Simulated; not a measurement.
# In2GaN3: the band gap up the ladder of functionals

The task here is to estimate one member of a computed series from the others.

Program: an electronic-structure code. PAW datasets, plane waves. (Calculated; spin-unpolarised; the phase may be known or hypothetical.)

## Starting point

The cell was relaxed beforehand with r2SCAN.

It is tetragonal, I-4m2 (No. 119); conventional cell a = 3.402 Å, c = 14.605 Å, 14.09 Å³ an atom. Ga has 4 N at 1.99 Å; N has 2 Ga at 1.99 Å and 2 In at 2.15 Å; In has 4 N at 2.15 Å; N has 4 In at 2.15 Å.

Coordinates:

```
CELL_PARAMETERS angstrom
-1.70094 1.70094 7.30263
1.70094 -1.70094 7.30263
1.70094 1.70094 -7.30263
ATOMIC_POSITIONS crystal
Ga 0.00000 0.00000 0.00000
N 0.42963 0.92963 0.50000
In 0.33954 0.33954 0.00000
N 0.75000 0.25000 0.50000
In 0.66046 0.66046 0.00000
N 0.07037 0.57037 0.50000
```

The first run:

input.yaml

```yaml
crystal:
  lattice:
    - [-1.7009427072, 1.7009427072, 7.3026299549]
    - [1.7009427072, -1.7009427072, 7.3026299549]
    - [1.7009427072, 1.7009427072, -7.3026299549]
  atoms:
    - { symbol: Ga, position: [0.0, 0.0, 0.0] }
    - { symbol: "N", position: [0.429627419, 0.929627419, 0.5] }
    - { symbol: In, position: [0.3395418758, 0.3395418758, 0.0] }
    - { symbol: "N", position: [0.75, 0.25, 0.5] }
    - { symbol: In, position: [0.6604581242, 0.6604581242, 0.0] }
    - { symbol: "N", position: [0.070372581, 0.570372581, 0.5] }
kpoints:
  mp_grid: { grid: [10, 10, 10] }
  band_path:
    path:
      - [[0.0, 0.0, 0.0], [-1.268758686016e-17, 1.268758686016e-17, 0.5], [0.25, 0.25, 0.25], [-1.477112973194e-17, 0.5, 1.477112973194e-17], [0.0, 0.0, 0.0], [0.5, 0.5, -0.5], [0.2635631570702, 0.7364368429298, -0.2635631570702]]
      - [[-0.2635631570702, 0.2635631570702, 0.2635631570702], [0.0, 0.0, 0.0]]
      - [[-1.268758686016e-17, 1.268758686016e-17, 0.5], [-0.02712631414039, 0.02712631414039, 0.5]]
      - [[0.5, 0.5, -0.02712631414039], [0.5, 0.5, -0.5]]
    npoints: 10
hamiltonian:
  xc: pbe
scf:
  occupations: { method: fermi_dirac, width: 0.02 }
  n_extra_bands: 5
output:
  forces: true
  stress: true
  eigenvalues: true
```

Run with:

```
$ dft run input.yaml --threads 4 --pin off --max-ram 6451MiB --backend cpu --events-out ev --progress --plain --runs-dir out
```

Steps of the session up to this table: PBE band path; r2SCAN; HSE06; PBE+SOC.

One of the session's tables, all rows but one given; the rest of the session is left out.

```
  level  gap (eV)
    PBE      0.03
 r2SCAN      0.32
  HSE06         ?
PBE+SOC      0.03
```

Estimate the missing values for HSE06.

As computed: gap (eV): 1.01. In the column «gap (eV)» it is the highest.

Meshes: PBE 10×10×10, r2SCAN 10×10×10, HSE06 6×6×6, PBE+SOC 10×10×10

The gap runs from 0.03 eV (PBE) to 1.01 eV (HSE06). PBE reaches 3 % of the HSE06 value, and r2SCAN 32 %.

Caveats from the session: Warnings in the runs' records: stress exchange threshold loose, stress scf threshold loose.

Timing: 4 timed runs behind this (inputs of 6 atoms) took 8.8 s to 3.4 min of wall time each, on 4 threads of Arm Neoverse V2. Among them: PBE band structure, 8.8 s; r2SCAN single point, 18 s; HSE06 single point, 3.4 min. Each time covers all that its run computed. The hosts were shared, and the program was a development build.
